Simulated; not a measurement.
Input and output of a band-structure calculation on an ordered 4-atom cell of B₂SbN on the zincblende lattice (R3m) (a plane-wave code, PBE). Cell and atoms come from a relaxation with r2SCAN.

Input file:
```yaml
crystal:
  lattice:
    - [1.623756227, 0.9374760948, 5.3228131253]
    - [-1.623756227, 0.9374760948, 5.3228131253]
    - [0.0, -1.8749521896, 5.3228131253]
  atoms:
    - { symbol: "N", position: [0.0059703798, 0.0059703798, 0.0059703798] }
    - { symbol: Sb, position: [0.5004287016, 0.5004287016, 0.5004287016] }
    - { symbol: B, position: [0.6419502579, 0.6419502579, 0.6419502579] }
    - { symbol: B, position: [0.1016506607, 0.1016506607, 0.1016506607] }
kpoints:
  mp_grid: { grid: [10, 10, 10] }
  band_path:
    path:
      - [[0.0, 0.0, 0.0], [-0.5, -0.5, -0.5], [-0.5, -0.1873464844231, -0.8126535155769]]
      - [[-0.1873464844231, 0.1873464844231, -0.5], [-1.856742913659e-16, -2.563532842873e-16, -0.5], [0.0, 0.0, 0.0], [-2.541286835249e-16, 0.3436732422115, -0.3436732422115]]
      - [[-0.3436732422115, -2.121475090063e-16, -0.6563267577885], [-0.5, -7.355256711434e-17, -0.5], [0.0, 0.0, 0.0]]
    npoints: 10
hamiltonian:
  xc: pbe
scf:
  occupations: { method: fermi_dirac, width: 0.02 }
  n_extra_bands: 5
output:
  forces: true
  stress: true
  eigenvalues: true
```

Command: `dft run input.yaml --threads 2 --pin off --max-ram 2211MiB --backend cpu --events-out ev --progress --plain --runs-dir out`. It took 3.6 s on 2 threads of Intel(R) Xeon(R) 6975P-C (Granite Rapids), on a shared host; peak host memory 0.47 GiB.

Main lines of the log:
```
Pseudopotential: N, paw, valence charge 5, recommended cutoff 420 eV (normal)
Pseudopotential: Sb, paw, valence charge 15, recommended cutoff 420 eV (normal)
Pseudopotential: B, paw, valence charge 3, recommended cutoff 420 eV (normal)
Functional definition: PBE
Crystal: 4 atoms, lattice volume = 48.615 Å³
Basis set: ecut = 420 eV, 971 PW (Γ), FFT grids on a1−a3, a2−a3, a3
Bands: 18, of which v1, the nominal top of the filled ones, is band 13 counted from 1 (12 counted from 0)
Symmetry: 6 space group operations
Space group: R3m (ITA 160)
k-points: 116 of 1000 (time reversal used)
preconditioner: auto → Kerker (q_TF=auto, 2.458 Å⁻¹)  [metal: Δε(μ)=0.038 eV  σ=0.020 eV  ℏωp=21.3 eV]
SCF converged after 8 iterations
Free energy (F): -7177.168343 eV
Internal energy: -7177.167403 eV  (E = F + TS)
E sigma→0 (E₀):  -7177.167873 eV
Entropy (-TS):   -0.000940 eV (-0.235 meV/atom)
Fermi energy:    11.652717 eV
--- Forces (eV/Å), atoms counted from 1 ---
  atom   1  N       0.00000      0.00000    -0.14152
  atom   2  Sb      0.00000      0.00000      0.12158
  atom   3  B       0.00000      0.00000      0.09092
  atom   4  B       0.00000      0.00000    -0.07108
--- Stress (GPa, compression-positive) ---
        0.957568       0.000000       0.000000
        0.000000       0.957568       0.000000
        0.000000       0.000000       2.368524
  P = ⅓ Tr σ = 1.4279 GPa (14.279 kbar)
```

Levels along the path, in eV from the valence top (v1 is the last filled band, c1 the first empty one):

| point | distance (1/Å) | v3 | v2 | v1 | c1 | c2 |
| --- | --- | --- | --- | --- | --- | --- |
| Γ | 0.00 | -3.82 | -2.24 | 0.00 | 0.00 | 1.82 |
| · | 0.12 | -4.12 | -2.07 | -0.08 | -0.08 | 1.92 |
| · | 0.24 | -4.79 | -1.76 | -0.27 | -0.27 | 2.09 |
| · | 0.35 | -5.52 | -1.50 | -0.46 | -0.46 | 1.93 |
| · | 0.47 | -5.50 | -1.33 | -0.60 | -0.60 | 1.83 |
| T | 0.59 | -5.50 | -1.28 | -0.64 | -0.64 | 1.79 |
| · | 0.83 | -5.71 | -1.69 | -0.99 | -0.71 | 1.73 |
| · | 1.07 | -5.84 | -3.36 | -2.07 | 0.15 | 0.91 |
| · | 1.32 | -6.06 | -4.38 | -3.53 | 0.13 | 1.00 |
| · | 1.56 | -6.70 | -5.33 | -4.15 | 0.00 | 1.11 |
| H₂ | 1.80 | -7.18 | -6.18 | -4.51 | 0.81 | 1.08 |
| H₀ | 1.80 | -7.18 | -6.18 | -4.51 | 0.81 | 1.08 |
| · | 1.87 | -7.36 | -6.30 | -4.64 | 1.15 | 1.20 |
| · | 2.02 | -7.60 | -6.35 | -4.82 | 1.30 | 2.09 |
| · | 2.16 | -7.38 | -6.25 | -4.67 | 1.05 | 2.00 |
| · | 2.31 | -7.10 | -6.25 | -3.97 | 0.33 | 1.98 |
| · | 2.45 | -6.80 | -6.39 | -3.24 | -0.19 | 1.92 |
| L | 2.52 | -6.72 | -6.44 | -3.12 | -0.27 | 1.89 |
| · | 2.64 | -6.69 | -6.25 | -3.07 | -0.26 | 1.79 |
| · | 2.87 | -6.52 | -5.39 | -2.69 | -0.21 | 1.45 |
| · | 3.09 | -4.88 | -4.31 | -1.97 | -0.33 | 1.25 |
| · | 3.32 | -4.13 | -2.20 | -1.05 | -1.02 | 1.41 |
| · | 3.55 | -3.85 | -2.06 | -0.31 | -0.16 | 1.75 |
| Γ | 3.66 | -3.82 | -2.24 | 0.00 | 0.00 | 1.82 |
| · | 3.79 | -3.85 | -2.00 | -0.44 | -0.20 | 1.77 |
| · | 4.06 | -4.19 | -2.71 | -1.54 | -0.78 | 1.75 |
| · | 4.32 | -5.17 | -5.00 | -2.98 | 0.31 | 1.82 |
| · | 4.59 | -7.01 | -6.23 | -3.99 | 1.12 | 2.12 |
| · | 4.86 | -7.42 | -6.65 | -4.55 | 0.98 | 2.01 |
| S₀ | 4.99 | -6.95 | -6.40 | -4.58 | 0.58 | 1.93 |
| S₂ | 4.99 | -6.95 | -6.40 | -4.58 | 0.58 | 1.93 |
| · | 5.11 | -6.72 | -5.75 | -4.42 | 0.20 | 1.67 |
| · | 5.23 | -6.72 | -4.79 | -4.19 | -0.19 | 1.05 |
| · | 5.35 | -6.78 | -4.00 | -3.73 | -0.61 | 0.53 |
| · | 5.47 | -6.83 | -3.86 | -2.82 | -1.00 | 0.21 |
| F | 5.59 | -6.85 | -3.82 | -2.40 | -1.16 | 0.09 |
| · | 5.83 | -6.80 | -4.03 | -2.25 | -0.89 | 0.72 |
| · | 6.07 | -6.26 | -4.05 | -1.81 | -0.63 | 1.71 |
| · | 6.30 | -4.63 | -3.30 | -1.13 | -0.76 | 2.01 |
| · | 6.54 | -4.01 | -1.65 | -1.22 | -0.38 | 1.87 |
| Γ | 6.78 | -3.82 | -2.24 | 0.00 | 0.00 | 1.82 |

With PBE the bands overlap by 1.16 eV (counted from 1, band 13 peaks at Γ and band 14 bottoms out at F): no gap. Edges are sought over the mesh and the listed points. With the atoms held, the mean pressure is +1.43 GPa (compression positive). The largest force is 0.14 eV/Å.

The cell comes from a prototype generator: it can be a known phase or a hypothetical one. Spin polarisation is off.

Spin-orbit coupling is left out, which matters wherever the heavy atoms make up the band edges.

Where bands overlap, v1 and c1 are numbered by the electron count and aren't everywhere filled or empty.
